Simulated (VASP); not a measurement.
# TiAl₃: relaxation of the cell

TiAl₃, I4/mmm (no. 139), 4 atoms in the cell. MS2; PAW potentials Ti_sv_GW, Al_GW (PBE set).

What the run is for: choice of potentials; Relaxation passes: 2.

## Input

INCAR.step1:
```
ALGO = Normal
EDIFF = 1E-7
EDIFFG = -0.005
ENCUT = 640
GGA_COMPAT = False
IBRION = 2
ISIF = 3
ISMEAR = 1
KPAR = 8
LASPH = True
LCHARG = False
LMIXTAU = True
LREAL = False
LWAVE = False
METAGGA = MS2
NELM = 120
NELMIN = 4
NSW = 60
PREC = Accurate
SIGMA = 0.1
```

INCAR.step3, as INCAR.step1 but for:
```
- EDIFFG = -0.005
- IBRION = 2
- ISIF = 3
- NELMIN = 4
- NSW = 60
+ ISIF = 2
```

KPOINTS:
```
k-points
0
Gamma
  12 12 12
```

POSCAR.step1:
```
TiAl3
1.0
   -1.9111067713      1.9111067713      4.2806687947
    1.9111067713     -1.9111067713      4.2806687947
    1.9111067713      1.9111067713     -4.2806687947
Ti Al
1 3
Direct
    0.0000000000      0.0000000000      0.0000000000
    0.2500000000      0.7500000000      0.5000000000
    0.7500000000      0.2500000000      0.5000000000
    0.5000000000      0.5000000000      0.0000000000
```

Commands (each step's output is kept before the next begins):
```
cat potpaw_PBE.64/Ti_sv_GW/POTCAR potpaw_PBE.64/Al_GW/POTCAR > POTCAR
cp INCAR.step1 INCAR
cp POSCAR.step1 POSCAR
mpirun -np 8 vasp_std > vasp.out
cp CONTCAR POSCAR
mpirun -np 8 vasp_std > vasp.out
cp CONTCAR POSCAR
cp INCAR.step3 INCAR
mpirun -np 8 vasp_std > vasp.out
```

## Result

- Volume (A^3): 62.548
- Pressure left (GPa): 0.00
- Ionic steps: 3
- SCF steps in all: 81

Ionic steps (each pass sets up its plane waves anew for its first cell):

| Pass | Step | Energy (eV) | Volume (A^3/atom) | Pressure (GPa) | SCF steps |
|---|---|---|---|---|---|
| 1 | 1 | -39.28640 | 15.6344 | 0.01 | 23 |
| 1 | 2 | -39.28645 | 15.6369 | -0.00 | 8 |
| 2 | 3 | -39.28647 | 15.6369 | -0.00 | 25 |

The volume after each pass is 15.6369, 15.6369 A^3/atom.

VASP 6.6.1 took 999 s on 8 cores (Intel Xeon Platinum 8259CL @ 2.50GHz (Skylake/Cascade Lake)), a shared host.
